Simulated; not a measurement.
A free-standing honeycomb monolayer of GaN, relaxed with r2SCAN. In-plane lattice: a = 3.181 Å, b = 3.181 Å, γ = 120.0°; thickness between the outer nuclei 0.00 Å. Ga has 3 N at 1.84 Å; N has 3 Ga at 1.84 Å.

The axes x, y and z are those of this cell:
```
Ga N
1.0
     3.18064    0.00000    0.00000
    -1.59032    2.75452    0.00000
     0.00000    0.00000   24.60000
Ga N
1 1
Direct
  0.33333 0.66667 0.33333
  0.66667 0.33333 0.33333
```
Two periodic directions, a and b.

Unstrained: With PBE the valence top lies at K and the conduction bottom at Γ, 2.325 eV higher; the smallest vertical gap, at Γ, is 2.551 eV. The r2SCAN gap is indirect, 2.754 eV (K to Γ), below the direct gap of 2.928 eV at Γ. With HSE06 the valence top lies at K and the conduction bottom at Γ, 3.566 eV higher; the smallest vertical gap, at Γ, is 3.757 eV. Meshes: PBE 12×12×1, r2SCAN 12×12×1, HSE06 6×6×1. Strains are changes of length per length, and xy shears are angles. After each strain the atoms were relaxed again with r2SCAN within the symmetry that the strain leaves, so tilts or polar shifts that break it weren't tested; points keep the names that they have in the unstrained zone. No spin polarisation and no zero-point or thermal motion; the cell was built from a prototype and may be hypothetical.

Q: Apply xy shear, engineering strain (angle) +5.0 %. How far does the gap move, against the unstrained cell?

A: PBE: the gap goes from 2.325 to 2.284 eV (-0.041 eV); it turns from indirect (K → Γ) to direct (Γ). r2SCAN: the gap goes from 2.754 to 2.656 eV (-0.098 eV); it turns from indirect (K → Γ) to direct (Γ). HSE06: the gap goes from 3.566 to 3.493 eV (-0.073 eV); it turns from indirect (K → Γ) to direct (Γ). The r2SCAN energy rises by 13.7 meV an atom.

Q: Apply in-plane biaxial -3.0 %. How far does the gap move, against the unstrained cell?

A: PBE: the gap goes from 2.325 to 2.747 eV (+0.422 eV); it turns from indirect (K → Γ) to direct (Γ). r2SCAN: the gap goes from 2.754 to 3.132 eV (+0.378 eV); it turns from indirect (K → Γ) to direct (Γ). HSE06: the gap goes from 3.566 to 3.944 eV (+0.378 eV); it turns from indirect (K → Γ) to direct (Γ). The r2SCAN energy rises by 59.7 meV an atom.

Q: Estimate what uniaxial +3.0 % along y, other directions held does to the gap.

A: PBE: the gap goes from 2.325 to 2.049 eV (-0.276 eV); the edges go from K → Γ to Γ–K (0.98) → Γ. r2SCAN: the gap goes from 2.754 to 2.474 eV (-0.280 eV); the edges go from K → Γ to Γ–K (0.98) → Γ. HSE06: the gap goes from 3.566 to 3.306 eV (-0.260 eV); the edges go from K → Γ to Γ–K (0.98) → Γ. The r2SCAN energy rises by 17.3 meV an atom.

Q: Estimate what uniaxial +3.0 % along x, other directions held does to the gap.

A: PBE: the gap goes from 2.325 to 2.050 eV (-0.275 eV); the edges go from K → Γ to (0.323, 0.339, 0) → Γ. r2SCAN: the gap goes from 2.754 to 2.474 eV (-0.280 eV); the edges go from K → Γ to (0.323, 0.339, 0) → Γ. HSE06: the gap goes from 3.566 to 3.306 eV (-0.260 eV); the edges go from K → Γ to (0.323, 0.339, 0) → Γ. The r2SCAN energy rises by 17.1 meV an atom.

Where an edge lies off the special points, it is a point of the mesh or the k point where a search put PBE's edge or least direct gap, reused for the other functionals, whose own edges may lie a little apart.

Coordinates of k points refer to the reciprocal vectors of the primitive cell of the runs.

The meshes of the hybrids are coarse, so their gaps aren't converged to the digits shown.

Wall-clock times with 2 atoms in the input: PBE single point (5 runs), 2.5 to 8.2 s each; r2SCAN single point (5 runs), 4.7 to 18 s each; HSE06 single point (5 runs), 39 s to 1.8 min each. They ran on 4 threads of Arm Neoverse V1. Launch command: `dft run input.yaml --threads 4 --pin off --max-ram 5529MiB --backend cpu --events-out ev --progress --plain --runs-dir out`. Each time covers all that its run computed. The hosts were shared, and the program was a development build.
